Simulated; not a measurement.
## Two states of VF$_{2}$

```
V F
1.0
     4.96924    0.00000    0.00000
     0.00000    4.96924    0.00000
     0.00000    0.00000    3.26654
V F
2 4
Direct
  0.00000 0.00000 0.00000
  0.50000 0.50000 0.50000
  0.30400 0.30400 0.00000
  0.69600 0.69600 0.00000
  0.80400 0.19600 0.50000
  0.19600 0.80400 0.50000
```

Level: PBE; 420 eV; 5×5×7 Γ-centred mesh; fermi-dirac occupations (width 0.1 eV); the program, fixed geometry.

State A: V1 up, V2 down (collinear spin). State B: V1 up, V2 up (collinear spin).

Problem. Which state is lower, and how do they differ?

Solution. State B is lower by 1.0 meV an atom at zero smearing.

| state | free energy (meV/atom) | largest moment in a small sphere (μB) | net moment (μB/cell) | gap on mesh (eV) | pressure (GPa) | largest force (eV/Å) |
| --- | --- | --- | --- | --- | --- | --- |
| A | 1.1 | 2.27 | 0.00 | 1.28 | -4.5 | 0.13 |
| B | 0.0 | 2.30 | 6.00 | 0.72 | -4.3 | 0.10 |

Origin: a known structure type with other elements, at an estimated volume, so it need not be a known compound. Caveats: an odd or shifted mesh can miss the band edges, so this level's true gap may be smaller.

Run times: of two timed runs behind this (inputs of 6 atoms), the shorter needed 48 s of wall time and the longer 50 s, on one thread (processor not recorded). The program was a development build.
